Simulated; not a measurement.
The calculation used DFT PBE, scalar-relativistic, plane waves, PAW. All cells share a 420 eV cutoff and Γ-centred k meshes spaced about 0.3 Å⁻¹ or finer (0.25 for metals, 2π included). No spin polarisation.

A search over trial structures of LaH2Rh3 gave this relaxed cell.

```cif
data_structure
_symmetry_space_group_name_H-M 'P 1'
_symmetry_Int_Tables_number 1
_cell_length_a 5.0258
_cell_length_b 5.0258
_cell_length_c 5.0258
_cell_angle_alpha 55.457
_cell_angle_beta 55.457
_cell_angle_gamma 55.457
_cell_volume 80.29
loop_
_atom_site_label
_atom_site_type_symbol
_atom_site_fract_x
_atom_site_fract_y
_atom_site_fract_z
_atom_site_occupancy
La1 La 0.50000 0.50000 0.50000 1
H1 H 0.14098 0.14098 0.14098 1
H2 H 0.85902 0.85902 0.85902 1
Rh1 Rh 0.00000 0.00000 0.00000 1
Rh2 Rh 0.29990 0.29990 0.29990 1
Rh3 Rh 0.70010 0.70010 0.70010 1
```

Question: Does it survive phonon and random-displacement tests?

Answer: As far as tested, yes. The phonons at Γ show no imaginary mode. (Phonon run: 12×12×12 k mesh, Gaussian smearing of 0.10 eV.) After random moves of the atoms it relaxes back. Other q points weren't tested. The optical modes at Γ run from 89 to 1079 cm⁻¹. La is surrounded by 2 Rh at 2.54 Å, 6 H at 2.72 Å, 6 Rh at 3.19 Å and 6 Rh at 3.43 Å; around H lie 1 Rh at 1.79 Å, 1 Rh at 2.02 Å and 3 La at 2.72 Å; around Rh on a site of symmetry -3m lie 2 H at 1.79 Å, 6 Rh at 2.73 Å and 6 La at 3.43 Å; Rh on a site of symmetry 3m is surrounded by 1 H at 2.02 Å, 1 La at 2.54 Å, 6 Rh at 2.73–2.83 Å, 3 H at 3.03 Å and 3 La at 3.19 Å.

Phonons of metals hang on the k mesh and the smearing.

Wall-clock times, where recorded: PBE cell relaxation (6 atoms), 3.1 min on one thread; PBE phonon run, 7.6 min on 3 threads. They ran on Intel Xeon Platinum 8375C (Ice Lake). Launch command of the longer: `dft run input.yaml --threads 3 --pin off --max-ram 7680MiB --backend cpu --events-out ev --progress --plain --runs-dir out`. This isn't a like-for-like benchmark. The hosts were shared, and the program was a development build.
